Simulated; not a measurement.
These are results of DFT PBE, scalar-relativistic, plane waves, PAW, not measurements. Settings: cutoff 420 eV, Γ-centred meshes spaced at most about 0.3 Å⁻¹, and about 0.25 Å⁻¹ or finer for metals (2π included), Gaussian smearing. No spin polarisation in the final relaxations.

Temperature and zero-point effects are left out.

Compare these two cells of SiBBr, each relaxed at this level.

1.

```cif
data_structure
_symmetry_space_group_name_H-M 'P4/mmm'
_symmetry_Int_Tables_number 123
_cell_length_a 3.1613
_cell_length_b 3.1613
_cell_length_c 4.9454
_cell_angle_alpha 90.000
_cell_angle_beta 90.000
_cell_angle_gamma 90.000
_cell_volume 49.42
loop_
_atom_site_label
_atom_site_type_symbol
_atom_site_symmetry_multiplicity
_atom_site_Wyckoff_symbol
_atom_site_fract_x
_atom_site_fract_y
_atom_site_fract_z
_atom_site_occupancy
Si1 Si 1 a 0.00000 0.00000 0.00000 1
B1 B 1 c 0.50000 0.50000 0.00000 1
Br1 Br 1 d 0.50000 0.50000 0.50000 1
```

2.

```cif
data_structure
_symmetry_space_group_name_H-M 'P-6m2'
_symmetry_Int_Tables_number 187
_cell_length_a 3.5330
_cell_length_b 3.5330
_cell_length_c 4.8798
_cell_angle_alpha 90.000
_cell_angle_beta 90.000
_cell_angle_gamma 120.000
_cell_volume 52.75
loop_
_atom_site_label
_atom_site_type_symbol
_atom_site_symmetry_multiplicity
_atom_site_Wyckoff_symbol
_atom_site_fract_x
_atom_site_fract_y
_atom_site_fract_z
_atom_site_occupancy
Si1 Si 1 b 0.00000 0.00000 0.50000 1
B1 B 1 d 0.33333 0.66667 0.50000 1
Br1 Br 1 e 0.66667 0.33333 0.00000 1
```

Question: Which is lower in energy, and by how much?

Answer: Cell 2 is lower, by 0.37 eV/atom. Cell 1 has space group P4/mmm (No. 123), 16.5 Å³/atom and no gap on its mesh; cell 2 has space group P-6m2 (No. 187), 17.6 Å³/atom and no gap. The shortest distance is 2.24 Å (Si–B) in cell 1 and 2.04 Å (Si–B) in cell 2. The lower one is the more open, so pressure narrows the difference. Even the lower one lies +0.45 eV/atom against the reference forms of the elements (uncorrected), so neither is stable at this level. In cell 1, around Si lie 4 B at 2.24 Å; around B lie 4 Si at 2.24 Å and 2 Br at 2.47 Å; Br has 2 B at 2.47 Å. In cell 2, Si is surrounded by 3 B at 2.04 Å and 6 Br at 3.18 Å; B has 3 Si at 2.04 Å and 6 Br at 3.18 Å; Br is surrounded by 6 B at 3.18 Å, 6 Si at 3.18 Å and 6 Br at 3.53 Å. Both come from invented guesses. A third cell relaxed alike, in P6_3mc, lies 190 meV/atom below the lower of the two.

Cells relaxed within their symmetry can be saddle points.

Time and hardware: 3 of the runs behind this (PBE cell relaxation; inputs of 3 to 6 atoms) took 75 s to 2.5 min of wall time each, on one thread of Intel Xeon at 2.5 GHz (Skylake/Cascade Lake). Launch command: `dft run input.yaml --threads 1 --pin off --max-ram 2560MiB --backend cpu --events-out ev --progress --plain --runs-dir out`. The hosts were shared, and the program was a development build.
